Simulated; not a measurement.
# A N vacancy in wurtzite GaN, 95 atoms, charge +1

All numbers come from an electronic-structure code (PAW, plane waves, no spin–orbit coupling) at the single k point (¼, ¼, ¼) without its symmetry partners. The atoms were relaxed with PBEsol in a fixed cell; other functionals are single points on those atoms unless said otherwise. The valence top and gap of the host come from its small cell on a dense mesh, with the band extrema sought between the mesh points, lined up by the mean potential, PBEsol gap 1.87 eV, HSE06 gap 3.19 eV. The charge correction uses an assumed dielectric constant of 9.5.

Cell: a = 9.548 Å, b = 11.025 Å, c = 10.371 Å, α = 90.00°, β = 90.00°, γ = 90.00°.

Nearest atoms after relaxation, from the placed atom (for vacancies from the middle of the vacant sites): Ga at 1.95 Å, Ga at 1.96 Å, Ga at 1.96 Å, Ga at 1.97 Å, N at 3.15 Å, N at 3.15 Å, N at 3.16 Å, N at 3.16 Å.

Chemical potentials μ are those of reference phases of the elements at zero temperature by the same functional (the usual solids, diamond for C, grey Sn, and the molecules H2, N2, O2, F2, Cl2, Br2 and S8).

```csv
functional,E(defect) − E(host) − Σ nμ + q·E_VBM (eV),monopole (eV),alignment (eV),formation energy at E_F = VBM (eV),moment (μB),"wall time, shared host"
PBEsol,1.65,0.21,-0.09,1.77,0 (no spin),21 s on NVIDIA H100 (relaxation)
HSE06,0.99,0.21,-0.08,1.12,0 (no spin),73 s on NVIDIA H100
```

HSE06 one-electron levels near the gap (the ten most localised at most), from the host's valence top, not corrected for the charge's images:

| level (eV) | spin | filling | atoms sharing it | element of the atom with most weight |
| --- | --- | --- | --- | --- |
| -0.29 | both | 2.00 | 54.6 | spread |
| -0.19 | both | 2.00 | 54.3 | spread |
| 0.01 | both | 2.00 | 19.1 | Ga |

All elements are taken at their own reference at once; growth conditions shift these energies, within the limits that competing phases set.

One k point and a cell of this size can leave errors of several tenths of an eV in such numbers.

The four Ga neighbours stay at nearly the normal Ga–N bond length from the vacant site, so the vacancy barely distorts the lattice. Removing N leaves four Ga dangling bonds sharing three electrons. In the positive state two remain, and they fill the symmetric, bonding combination, while the antisymmetric combinations lie high because they derive from Ga orbitals that also build the conduction band. This is why the vacancy readily gives up its third electron and is known as a donor. The filled Ga-weighted level at the valence top is probably this symmetric combination mixed with N 2p states, but it lies too close to the band edge to be called a gap state.

The formation energy is lower in HSE06 than in PBEsol, probably in part because the hybrid lowers the valence top, the electron reservoir at this Fermi level. The energy of this charge state rises with the Fermi level, so the positive vacancy forms most easily in p-type material, where it would compensate acceptors. Without the neutral and triply positive states, no transition level follows.
